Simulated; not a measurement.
The elements of this relaxed trial crystal are hidden behind letters.

```
lattice vectors (Å)
  -2.8721    2.8721    4.7967
   2.8721   -2.8721    4.7967
   2.8721    2.8721   -4.7967
fractional positions
X 0.0000 0.0000 0.0000
Z 0.4282 0.9282 0.5000
Z 0.0718 0.5718 0.5000
Z 0.3146 0.3146 0.0000
Z 0.7500 0.2500 0.5000
Z 0.6854 0.6854 0.0000
```

Theory: DFT PBE, scalar-relativistic, plane waves, PAW. The final run on the 6-atom cell used 420 eV, a Γ-centred 8×8×8 mesh, 0.10 eV smearing and no spin polarisation.

```
Space group                              : I-4m2 (No. 119)
Conventional cell                        : a = 5.744 Å, c = 9.593 Å
Volume per atom                          : 26.38 Å³
Density                                  : 6.52 g/cm³
Formation energy                         : +0.18 eV/atom
Gap on the 8×8×8 mesh of the 6-atom cell : 0 eV (a metal)
```

Energies are uncorrected and count from the elements' standard states at the same level.

Question: X is a p-block element of period 3 and Z is a p-block element of period 5. Which elements are they?

Answer: X = Si, Z = Sn, so the formula is SiSn5. Density times volume gives a mean mass of 6.52 × 26.38/1.6605 = 103.6 u per atom, and this set has 103.6 u. Si is surrounded by 6 Sn at 2.95–3.02 Å; Sn on a site of symmetry 2mm is surrounded by 2 Si at 2.95 Å, 3 Sn at 3.07–3.09 Å, 1 Sn at 3.42 Å and 4 Sn at 3.70–3.79 Å; Sn on a second site of symmetry 2mm has 4 Sn at 2.94–3.07 Å, 1 Si at 3.02 Å and 5 Sn at 3.56–3.79 Å; 1 more site not described. Other sets within the hints have nearly the same mass, so mass alone doesn't settle it; this one was computed.

A later test with randomly moved atoms came back to the same energy, though modes that don't fit the test's cell weren't probed. Another cell of the same search, in P-3m1, lies 62 meV/atom lower, so this cell isn't the stable form at this level.

Time and hardware: 3 of the runs behind this (PBE cell relaxation; inputs of 6 to 12 atoms) needed 10 s to 2.1 min of wall time each, on one thread of AMD EPYC 9R45 (Zen 5). Launch command: `dft run input.yaml --threads 1 --pin off --max-ram 2560MiB --backend cpu --events-out ev --progress --plain --runs-dir out`. The hosts were shared, and the program was a development build.
